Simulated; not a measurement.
Phonon spectrum of ScOF

Theory: DFT PBE, scalar-relativistic, plane waves, PAW. Settings: 420 eV plane-wave cutoff, Γ-centred 6×6×6 mesh, fixed occupations. No spin polarisation. Phonons by linear response, acoustic sum rule imposed.

Relaxed structure:
```yaml
crystal:
  lattice:
    - [2.63824, -2.72889, 0.00000]
    - [2.63824, 2.72889, 0.00000]
    - [0.00000, 0.00000, 5.08857]
  atoms:
    - { symbol: Sc, position: [0.25000, 0.75000, 0.68398] }
    - { symbol: Sc, position: [0.75000, 0.25000, 0.31602] }
    - { symbol: O, position: [0.75000, 0.75000, 0.50000] }
    - { symbol: O, position: [0.25000, 0.25000, 0.50000] }
    - { symbol: F, position: [0.00000, 0.50000, 0.00000] }
    - { symbol: F, position: [0.50000, 0.00000, 0.00000] }
```

The cell was found from a structure generator's guess, not taken from experiment. The q mesh is coarse, so values between its points are rough.

Force constants from linear response on a 2×2×1 q mesh.

Problem. Is the structure dynamically stable on this mesh?

Solution. No: at q = (-0.500, -0.500, 0.000) a mode is imaginary, 90i cm⁻¹.

Problem. Give the frequencies (cm⁻¹; i marks imaginary ones) at the irreducible q points, in fractions of the reciprocal vectors, the Γ row without the LO field.

Solution.
```csv
q,star,frequencies
0.000 0.000 0.000,1,0 0 0 78 113 237 253 256 280 334 339 367 405 413 440 514 522 550
0.000 -0.500 0.000,2,143 143 187 187 214 214 266 266 322 322 385 385 427 427 460 460 599 599
-0.500 -0.500 0.000,1,90i 64i 196 219 221 268 271 273 294 307 343 349 406 411 450 457 632 639
```

Timing: the PBE phonon run behind this needed 2.6 min on 4 threads of AMD EPYC 7R43 (Zen 3), with a peak memory of 1.4 GiB. Launch command: `dft run input.yaml --threads 4 --pin off --max-ram 8192MiB --backend cpu --events-out ev --progress --plain --runs-dir out`. The host was shared, so the time is rough. The program was a development build.
